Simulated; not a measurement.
**Two states of CaNiGeH**

```
Ca Ni Ge H
1.0
     3.95619    0.02400   -0.04328
     0.02400    4.10421    0.05838
    -0.08397    0.11327    7.51503
Ca Ni Ge H
2 2 2 2
Direct
  0.27729 0.19380 0.16967
  0.74878 0.74914 0.84843
  0.74226 0.23435 0.50367
  0.23520 0.76311 0.50410
  0.24755 0.22843 0.67878
  0.72671 0.71509 0.35507
  0.78992 0.19575 0.01957
  0.24932 0.73278 0.97984
```

Method: r2SCAN, with U_eff = 5.43 eV on Ni d (all-electron-ortho-atomic projectors); PAW, plane waves to 500 eV, 5×5×3 (shifted by 0, 0.5, 0 steps) mesh, gaussian occupations (width 0.1382 eV), atoms fixed.

State A: Ni3 up, Ni4 up (collinear spin). State B: Ni3 up, Ni4 down (collinear spin).

Compare the two self-consistent states.

State A is lower by 1.3 meV an atom at zero smearing. So small a gap isn't resolved on this mesh where a state is a metal.

```tsv
state	free energy (meV/atom)	largest moment in a small sphere (μB)	net moment (μB/cell)	gap on mesh (eV)	pressure (GPa)	largest force (eV/Å)
A	0.0	0.70	1.13	metal	2.3	0.96
B	1.0	0.91	0.02	metal	5.4	1.58
```

Origin: a strained cell with displaced atoms, so it need not be a known compound. Caveats: the k mesh is coarse if the cell is a metal; atoms or cell far from equilibrium.

Run times: of two timed runs behind this (inputs of 8 atoms), the shorter took 5.1 min of wall time and the longer 9 min, on one thread (processor not recorded). The program was a development build.
